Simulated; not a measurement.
Below is a relaxed structure of In2S. The cell was found from a structure generator's guess, not taken from experiment.

All numbers below come from DFT PBE, scalar-relativistic, plane waves, PAW. Cutoff 420 eV, Γ-centred mesh, Gaussian smearing, no spin polarisation.

```yaml
crystal:
  lattice:
    - [2.00764, 1.15911, 11.49057]
    - [-2.00764, 1.15911, 11.49057]
    - [0.00000, -2.31822, 11.49057]
  atoms:
    - { symbol: In, position: [0.63376, 0.63376, 0.63376] }
    - { symbol: In, position: [0.79766, 0.79766, 0.79766] }
    - { symbol: In, position: [0.20234, 0.20234, 0.20234] }
    - { symbol: In, position: [0.36624, 0.36624, 0.36624] }
    - { symbol: S, position: [0.07935, 0.07935, 0.07935] }
    - { symbol: S, position: [0.92065, 0.92065, 0.92065] }
```

Formation energies are uncorrected and refer to the elements' standard structures at the same level.

Q: Find its symmetry and describe it.

A: R-3m (No. 166). Conventional cell: a = 4.015 Å, c = 34.472 Å. In on its first site has 3 S at 2.82 Å and 3 In at 3.24 Å; around In on its second site lie 3 S at 2.92 Å and 3 In at 3.38 Å; around S lie 6 In at 2.82–2.92 Å.

Q: What is its formation energy per atom?

A: −0.29 eV/atom. A negative formation energy is needed for stability but isn't enough: competing phases decide.

Q: Is it a metal?

A: Yes, bands cross the Fermi level on the 12×12×12 mesh.

Q: From what recipe could a structure generator have reached it?

A: One such recipe: species swapped into a database cell of Na2O (R-3m, No. 166). Other recipes can lead to the same cell.

The last run used a 12×12×12 mesh for its 6-atom cell and Gaussian smearing of 0.10 eV. The reference form of S is held partly by dispersion forces, which this level lacks. Symmetry constrained the relaxation, so the result can be a saddle point.

Time and hardware: of two of the runs behind this (PBE cell relaxation; inputs of 6 atoms), the shorter needed 32 s of wall time and the longer 6.3 min, on one thread of Intel Xeon Platinum 8259CL (Skylake/Cascade Lake). Launch command: `dft run input.yaml --threads 1 --pin off --max-ram 2560MiB --backend cpu --events-out ev --progress --plain --runs-dir out`. The hosts were shared, and the program was a development build.
